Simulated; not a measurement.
input.yaml

```yaml
crystal:
  lattice:
    - [8.8656348752, 0.0, 0.0]
    - [0.0, 8.8656348752, 0.0]
    - [0.0, 0.0, 8.8656348752]
  atoms:
    - { symbol: Rb, position: [0.0, 0.0, 0.0] }
    - { symbol: Rb, position: [0.5, 0.5, 0.5] }
    - { symbol: Rb, position: [0.25, 0.0, 0.5] }
    - { symbol: Rb, position: [0.75, 0.0, 0.5] }
    - { symbol: Rb, position: [0.5, 0.25, 0.0] }
    - { symbol: Rb, position: [0.5, 0.75, 0.0] }
    - { symbol: Rb, position: [0.0, 0.5, 0.25] }
    - { symbol: Rb, position: [0.0, 0.5, 0.75] }
hamiltonian:
  xc: pbesol
  pseudopotentials:
    kind: paw
    paw:
      Rb: "pseudopotentials/Rb.paw"
basis:
  ecutwfc: 420
  fft_grid_basis: typed
kpoints:
  mp_grid: { grid: [4, 4, 4], shift: [0, 0, 0] }
magnetization:
  spin_polarized: false
scf:
  occupations: { method: fermi_dirac, width: 0.1 }
```

and its output:

```
Warning: the record states the generating functional pbe (its physics header spells it `PBE`), which answers neither for hamiltonian.xc's functional nor for the pbesol family's — results may be inconsistent (PPs are generated against a specific XC)
Engine: dft, aarch64-unknown-linux-gnu
Pseudopotentials: kind: paw
Pseudopotential: Rb, paw, valence charge 9, recommended cutoff 420 eV (normal) 
Functional definition: PBEsol
  exchange = pbesol_x
  correlation = pbesol_c
Crystal: 8 atoms, lattice volume = 696.834 Å³
Basis set: ecut = 420 eV, 13613 PW (Γ)
Bands: 44, of which v1, the nominal top of the filled ones, is band 36 counted from 1 (35 counted from 0)
Symmetry: 48 space group operations
Space group: Pm-3n (ITA 223), of the structure as read, at distance tolerance 8.9e-5 Å
k-points: 10 of 64
Non-local potential: Rb, projectors of the file, l = 0: 3, l = 1: 2, l = 2: 2
PAW form: soft (Blöchl's): semilocal exchange-correlation on the pseudo side does not see the compensation charge
PAW frozen core: Rb, regenerated for the run's functional, and the local potential with it (the file was generated under x = pbe(κ = 0.804, μ = 0.2195149727645171), c = pbe(β = 0.06672455060314922))
PAW one-centre angular grid: Rb, 110 points (default); XC on 64 Gauss nodes
Initial density: superposition of atomic densities (neutral atoms: chi_scale 0, normalization atom), corrected by the library's trained network
Initial wavefunctions: pseudopotential atomic-orbital guess
Functional: x = pbesol(κ = 0.804, μ = 0.12345679012345678), c = pbesol(β = 0.046)
SCF iter   1: F=—  HF=-25735.982334 eV  |F-HF|=—  |Δ(HF+E_count)|=         —  Δρ=6.97e-4  dr2=2.71e-3  ethr=1.77e-3  ⟨swp⟩=13.6  Hψ=2187  notcnv=0  defer=3
SCF iter   2: F=—  HF=-25735.984891 eV  |F-HF|=—  |Δ(HF+E_count)|=   2.56e-3  Δρ=3.81e-4  dr2=2.16e-3  ethr=3.77e-6  ⟨swp⟩=3.5  Hψ=1160  notcnv=0  defer=2
SCF iter   3: F=—  HF=-25735.984863 eV  |F-HF|=—  |Δ(HF+E_count)|=   2.81e-5  Δρ=1.73e-4  dr2=8.06e-4  ethr=3.00e-6  ⟨swp⟩=1.1  Hψ=442  notcnv=0
SCF iter   4: F=—  HF=-25735.984854 eV  |F-HF|=—  |Δ(HF+E_count)|=   8.77e-6  Δρ=1.07e-4  dr2=2.72e-4  ethr=1.12e-6  ⟨swp⟩=1.1  Hψ=441  notcnv=0
SCF iter   5: F=—  HF=-25735.984840 eV  |F-HF|=—  |Δ(HF+E_count)|=   1.45e-5  Δρ=5.18e-5  dr2=4.86e-5  ethr=3.78e-7  ⟨swp⟩=1.9  Hψ=455  notcnv=0
SCF iter   6: F=—  HF=-25735.984655 eV  |F-HF|=—  |Δ(HF+E_count)|=   1.85e-4  Δρ=2.27e-5  dr2=9.29e-6  ethr=6.75e-8  ⟨swp⟩=1.8  Hψ=465  notcnv=0
SCF iter   7: F=—  HF=-25735.984655 eV  |F-HF|=—  |Δ(HF+E_count)|=   7.17e-7  Δρ=1.09e-5  dr2=2.18e-6  ethr=1.29e-8  ⟨swp⟩=1.6  Hψ=480  notcnv=0
SCF iter   8: F=—  HF=-25735.984654 eV  |F-HF|=—  |Δ(HF+E_count)|=   1.82e-7  Δρ=4.04e-6  dr2=3.01e-7  ethr=3.03e-9  ⟨swp⟩=1.1  Hψ=441  notcnv=0
SCF iter   9: F=-25735.984654 eV  HF=-25735.984654 eV  |F-HF|=1.56e-10  |Δ(HF+E_count)|=   2.33e-8  Δρ=8.31e-7  dr2=1.20e-8  ethr=1.39e-10  ⟨swp⟩=2.9  Hψ=865  notcnv=0
SCF 1 converged in 9 iterations: F = -25735.984654 eV  dr2 = 1.20e-8
SCF converged after 9 iterations
Free energy (F): -25735.984654 eV
Harris-Foulkes:  -25735.984654 eV  (|F-HF|=1.56e-10)
Internal energy: -25735.772709 eV  (E = F + TS)
E sigma→0 (E₀):  -25735.878682 eV
Entropy (-TS):   -0.211945 eV (-26.493 meV/atom)
Fermi energy:    2.062164 eV
--- Per-component energies (eV) ---
  E_band       = -939.542996
  E_kinetic    = 1527.016206
  E_local      = -5623.038049  (includes V_loc(G=0)·N_el)
  E_nonlocal   = 1401.375560
  E_hartree    = 1567.257175
  E_xc         = -1022.146682
  E_vxc        = -1074.334571  (∫ρ·V_xc dr)
  E_paw        = -20554.245455  (= ΣΔE_a)
  E_vpaw       = -305.074647  (= ΣTr[D̂ρ^β])
  E_aug_tail   = -0.000010  (compensation charges beyond the density's cutoff)
  E_ewald      = -3032.980821
  E_core_change = 0.989366  (= ΣΔE_core)
  E_smearing   = -0.211945  (= −TS)
  E_closure    = -0.000000  (closes the sum)
  Σ components = -25735.984654   (vs F -25735.984654, Δ=0.00e0)
```

Command:

```sh
dft run input.yaml --threads 4 --pin off --max-ram 8192MiB --backend cpu --events-out ev --progress --plain --runs-dir out
```

On 4 threads of Arm Neoverse V1 (shared host) this took about 4.3 s of wall time and 16 s of CPU time, with 1 GiB at the peak.
